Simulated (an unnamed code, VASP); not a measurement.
One calculation of MoP, two programs

INCAR

```
ALGO = Normal
EDIFF = 1E-7
ENCUT = 520
GGA = PE
ISIF = 2
ISMEAR = -1
LASPH = T
LCHARG = F
LREAL = F
LWAVE = F
NBANDS = 16
NELM = 60
PREC = Accurate
SIGMA = 0.05
```

The input KPOINTS:

```
k-points
0
Gamma
  12 12 12
```

The input POSCAR:

```
MoP
1.0
    0.0000000000      2.4423151641      2.4423151641
    2.4423151641      0.0000000000      2.4423151641
    2.4423151641      2.4423151641      0.0000000000
Mo P
1 1
Direct
    0.0000000000      0.0000000000      0.0000000000
    0.5000000000      0.5000000000      0.5000000000
```

Input for the unnamed code:

```yaml
crystal:
  lattice:
    - [0.0, 2.4423151641, 2.4423151641]
    - [2.4423151641, 0.0, 2.4423151641]
    - [2.4423151641, 2.4423151641, 0.0]
  atoms:
    - { symbol: Mo, position: [0.0, 0.0, 0.0] }
    - { symbol: P, position: [0.5, 0.5, 0.5] }
kpoints:
  mp_grid: { grid: [12, 12, 12] }
scf:
  occupations: { method: fermi_dirac, width: 0.05 }
hamiltonian:
  xc: pbe
  pseudopotentials: { kind: all_electron, lapw: { basis_error: 0.00025 } }
output:
  forces: true
  stress: true
  eigenvalues: true
```

Change from the starting cell: volume scaled by 0.96.

Alike in both runs: task single point; functional PBE; k mesh 12 × 12 × 12; occupations fermi-dirac, width 0.05 eV; no spin polarisation.

```csv
,VASP,unnamed code
version,VASP 6.6.1,unnamed code
potentials or method,"VASP PAW PBE potentials, release 64 (Mo_sv, P)","all-electron LAPW, scalar-relativistic"
plane-wave cutoff (eV),520,see its input
```

VASP gave:

```
pressure (GPa) : 8.5
```

Estimate the unnamed code's values.

pressure (GPa): 8.4.

The unnamed code ran all-electron here, so the differences hold the error of VASP's frozen core and of both bases.

Run times:

|  | unnamed code | VASP |
| --- | --- | --- |
| wall time | 13 s | not given |
| run on | 1 thread | 1 core |
| processor | not recorded | AMD EPYC 7R13 (Zen 3) |
| launch command | `dft run input.yaml --threads 1 --pin off --max-ram 2048MiB --backend cpu --events-out ev --progress --plain --runs-dir out` | `mpirun -np 1 vasp_std > vasp.out` |

Each time is that of a single run on a host shared with other jobs, which can slow it. A run may also have computed things that aren't shown. The unnamed code was a development build. These times show the scale of the cost.
